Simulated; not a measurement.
input.yaml

```yaml
crystal:
  lattice:
    - [0.0, 2.4583365409, 2.4583365409]
    - [2.4583365409, 0.0, 2.4583365409]
    - [2.4583365409, 2.4583365409, 0.0]
  atoms:
    - { symbol: Fe, position: [0.125, 0.125, 0.125] }
    - { symbol: Fe, position: [0.875, 0.875, 0.875] }
hamiltonian:
  xc: rpbe
  pseudopotentials:
    kind: paw
    paw:
      Fe: "pseudopotentials/Fe.paw"
basis:
  ecutwfc: 420
  fft_grid_basis: typed
kpoints:
  mp_grid: { grid: [18, 18, 18], shift: [0, 0, 0] }
magnetization:
  spin_polarized: false
scf:
  occupations: { method: fermi_dirac, width: 0.1 }
```

and its output:

```
Engine: dft, aarch64-unknown-linux-gnu
Pseudopotentials: kind: paw
Pseudopotential: Fe, paw, valence charge 16, recommended cutoff 420 eV (normal) 
Functional definition: RPBE
  parameter kappa = 0.804
  parameter beta = 0.06672455060314922
  exchange = rpbe_x(kappa = kappa, mu = beta*pi^2/3)
  correlation = pbe_c(beta = beta)
Crystal: 2 atoms, lattice volume = 29.714 Å³
Basis set: ecut = 420 eV, 561 PW (Γ)
Bands: 20, of which v1, the nominal top of the filled ones, is band 16 counted from 1 (15 counted from 0)
Symmetry: 48 space group operations
Space group: Fd-3m (ITA 227), of the structure as read, at distance tolerance 3.1e-5 Å
k-points: 195 of 5832
Non-local potential: Fe, projectors of the file, l = 0: 3, l = 1: 2, l = 2: 3, l = 3: 1
PAW form: soft (Blöchl's): semilocal exchange-correlation on the pseudo side does not see the compensation charge
PAW frozen core: Fe, regenerated for the run's functional, and the local potential with it (the file was generated under x = pbe(κ = 0.804, μ = 0.2195149727645171), c = pbe(β = 0.06672455060314922))
PAW one-centre angular grid: Fe, 590 points (default); XC on 64 Gauss nodes
Initial density: superposition of atomic densities (neutral atoms: chi_scale 0, normalization atom), corrected by the library's trained network
Initial wavefunctions: pseudopotential atomic-orbital guess
Functional: x = rpbe, c = pbe(β = 0.06672455060314922)
SCF iter   1: F=—  HF=-8967.969958 eV  |F-HF|=—  |Δ(HF+E_count)|=         —  Δρ=1.73e-2  dr2=5.72e-2  ethr=1.77e-3  ⟨swp⟩=4.0  Hψ=14846  notcnv=0
SCF iter   2: F=—  HF=-8967.961378 eV  |F-HF|=—  |Δ(HF+E_count)|=   8.58e-3  Δρ=5.33e-3  dr2=5.78e-3  ethr=1.79e-4  ⟨swp⟩=2.0  Hψ=5996  notcnv=0
SCF iter   3: F=—  HF=-8967.960370 eV  |F-HF|=—  |Δ(HF+E_count)|=   1.01e-3  Δρ=1.67e-3  dr2=8.08e-4  ethr=1.81e-5  ⟨swp⟩=2.0  Hψ=4978  notcnv=0
SCF iter   4: F=—  HF=-8967.960301 eV  |F-HF|=—  |Δ(HF+E_count)|=   6.92e-5  Δρ=5.19e-4  dr2=5.64e-5  ethr=2.52e-6  ⟨swp⟩=2.0  Hψ=5492  notcnv=0
SCF iter   5: F=—  HF=-8967.960302 eV  |F-HF|=—  |Δ(HF+E_count)|=   1.31e-6  Δρ=1.00e-4  dr2=4.44e-6  ethr=1.76e-7  ⟨swp⟩=2.6  Hψ=6712  notcnv=0
SCF iter   6: F=—  HF=-8967.960303 eV  |F-HF|=—  |Δ(HF+E_count)|=   4.30e-7  Δρ=5.06e-5  dr2=7.53e-7  ethr=1.39e-8  ⟨swp⟩=1.0  Hψ=3980  notcnv=0
SCF iter   7: F=-8967.960303 eV  HF=-8967.960303 eV  |F-HF|=4.69e-10  |Δ(HF+E_count)|=   1.14e-7  Δρ=1.22e-5  dr2=2.81e-8  ethr=3.13e-10  ⟨swp⟩=1.2  Hψ=10268  notcnv=0
SCF 1 converged in 7 iterations: F = -8967.960303 eV  dr2 = 2.81e-8
SCF converged after 7 iterations
Free energy (F): -8967.960303 eV
Harris-Foulkes:  -8967.960303 eV  (|F-HF|=4.69e-10)
Internal energy: -8967.873733 eV  (E = F + TS)
E sigma→0 (E₀):  -8967.917018 eV
Entropy (-TS):   -0.086570 eV (-43.285 meV/atom)
Fermi energy:    13.229127 eV
--- Per-component energies (eV) ---
  E_band       = -595.365707
  E_kinetic    = 710.597092
  E_local      = -5352.296707  (includes V_loc(G=0)·N_el)
  E_nonlocal   = 432.828110
  E_hartree    = 2259.175707
  E_xc         = -235.411408
  E_vxc        = -302.588698  (∫ρ·V_xc dr)
  E_paw        = -2743.883429  (= ΣΔE_a)
  E_vpaw       = -602.272276  (= ΣTr[D̂ρ^β])
  E_aug_tail   = 0.001786  (compensation charges beyond the density's cutoff)
  E_ewald      = -4038.788646
  E_core_change = -0.096238  (= ΣΔE_core)
  E_smearing   = -0.086570  (= −TS)
  E_closure    = 0.000000  (closes the sum)
  Σ components = -8967.960303   (vs F -8967.960303, Δ=0.00e0)
```

The run behind this (2 atoms in its input) took 2.5 s of wall time on 2 threads (processor not recorded). The program was a development build.
